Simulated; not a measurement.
A trial cell of GaI3, before relaxation:

```cif
data_structure
_symmetry_space_group_name_H-M 'I4/mmm'
_symmetry_Int_Tables_number 139
_cell_length_a 11.0000
_cell_length_b 11.0000
_cell_length_c 11.0000
_cell_angle_alpha 90.000
_cell_angle_beta 90.000
_cell_angle_gamma 90.000
_cell_volume 1331.00
loop_
_atom_site_label
_atom_site_type_symbol
_atom_site_symmetry_multiplicity
_atom_site_Wyckoff_symbol
_atom_site_fract_x
_atom_site_fract_y
_atom_site_fract_z
_atom_site_occupancy
Ga1 Ga 8 f 0.25000 0.25000 0.75000 1
I1 I 8 h 0.29345 0.29345 0.00000 1
I2 I 16 n 0.75000 0.00000 0.20655 1
```

Computed with an electronic-structure code, DFT PBE, scalar-relativistic, plane waves, PAW. Cutoff 420 eV, Gaussian smearing, Γ-centred meshes. Cell and atoms relax on a converged mesh. In metals the finer mesh still leaves noise of several meV/atom or more. The steps can't lower the symmetry of their start. No spin polarisation.

A guess keeps its type if space group and coordination stay and the shape of the cell changes little (axis ratios within about 15 %, angles within 6°); the volume may change.

Task: Does this structure survive the relaxation?

Result: It keeps its type. The symmetry stays I4/mmm (No. 139). The volume per atom shrinks by 2.0 %, from 41.6 to 40.8 Å³. The shortest distance goes from 2.79 Å (Ga–I) to 2.84 Å (Ga–I). The ratio c/a of the conventional cell changes by a factor of 1.01. Counting neighbours within 15 % of an atom's shortest distance, the start has Ga 6, I 2 and the end Ga 6, I 2.

The last run used a 6×6×6 mesh for its 16-atom cell and Gaussian smearing of 0.10 eV. Spin–orbit coupling, which can matter for I, is left out. A structure relaxed within its symmetry needn't be a true minimum.

Wall time of the runs with 16 atoms in the input, where recorded: PBE single point, 47 s; PBE cell relaxation, 57 min. They ran on one thread of Arm Neoverse N1. Launch command: `dft run input.yaml --threads 1 --pin off --max-ram 2560MiB --backend cpu --events-out ev --progress --plain --runs-dir out`. Each time covers all that its run computed. The hosts were shared, so the times are rough. The program was a development build.
